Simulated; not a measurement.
# TiO: all-electron results

```
Ti O
1.0
     0.00000    2.14056    2.14056
     2.14056    0.00000    2.14056
     2.14056    2.14056    0.00000
Ti O
1 1
Direct
  0.00000 0.00000 0.00000
  0.50000 0.50000 0.50000
```

Atom numbers follow the list: Ti1, O2.

The cell was built from the rocksalt type and relaxed in the same program, and has space group Fm-3m; it needn't be a known or the stable phase.

Methods: DFT, PBE, all-electron LAPW, scalar-relativistic; DFT, PBE, PAW with the program's default frozen-core files, scalar-relativistic.

For LAPW: a Γ-centred 14×14×14 k mesh, Fermi–Dirac smearing of 0.05 eV, basis error target 0.5 meV/atom, no spin polarisation. PAW takes a cutoff of 420 eV at this cell. The runs share mesh, smearing and spin set-up. Values come from LAPW unless marked.

```
Band gap                                                                                                               : none: bands cross the Fermi level, a metal
Density of states at the Fermi level (0.2 eV bin)                                                                      : 1.18 states/eV per cell
Löwdin charges (with 0.07 e of the cell spilling out of the atomic basis, so their sizes and signs hang on that basis) : Ti1 0.78, O2 -0.70 e
Bader charges (from the PAW run)                                                                                       : Ti1 +1.52, O2 -1.52 e
Volume per atom                                                                                                        : 9.81 Å³
Pressure at this cell                                                                                                  : -0.02 GPa
```

Of two timed runs behind this (inputs of 2 atoms), the shorter took 20 s of wall time and the longer 33 s, on one thread (processor not recorded). The program was a development build.
